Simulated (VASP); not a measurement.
The system is TiGe.

```xyz
2
Lattice="0.0000 3.2418 3.2418 3.2418 0.0000 3.2418 3.2418 3.2418 0.0000" Properties=species:S:1:pos:R:3 pbc="T T T"
Ti    0.0000    0.0000    0.0000
Ge    1.6209    1.6209    1.6209
```

The cell comes from a database or a generator and needn't be the stable form of this composition.

- Program: VASP 6.6.1
- Task: relaxation of cell and atoms
- Functional: PBEsol
- Potentials or basis: VASP PAW PBE potentials, release 64 (Ti_sv, Ge_d)
- Cutoff: 600 eV
- k mesh: 6 × 6 × 6
- Occupations: gaussian, width 0.1 eV
- Spin: no spin polarisation

At the start: pressure -11.5 GPa; volume 34.07 Å³/atom.

Q: How do energy, volume and symmetry change on relaxing?

A: Over 3 steps the energy falls by 493.3 meV/atom and the volume is 23.87 Å³/atom (-29.9 %); space group F-43m (No. 216, to 0.05 Å).

Step by step:
```csv
step,energy change (eV),largest force (eV/Å),pressure (GPa),volume (Å³)
1,0.0000,0.0000,-11.52,68.14
2,-0.9815,0.0000,1.57,46.72
3,-0.9866,0.0000,0.06,47.74
```

Final structure:
```yaml
crystal:
  lattice:
    - [0.00000, 2.87933, 2.87933]
    - [2.87933, 0.00000, 2.87933]
    - [2.87933, 2.87933, 0.00000]
  atoms:
    - { symbol: Ti, position: [0.00000, 0.00000, 0.00000] }
    - { symbol: Ge, position: [0.25000, 0.25000, 0.25000] }
```

Caveat: the volume moved by over 15 % at a fixed basis, so the end points are rough; the PAW data sets were made with another functional, which shifts forces and pressure a little.

Timing: the PBEsol cell relaxation behind this (2 atoms in its input) took 84 s on one MPI rank of Intel Xeon Platinum 8488C (Sapphire Rapids). The command was `mpirun -np 1 vasp_std > vasp.out`. The host was shared with other jobs, which can slow a run.
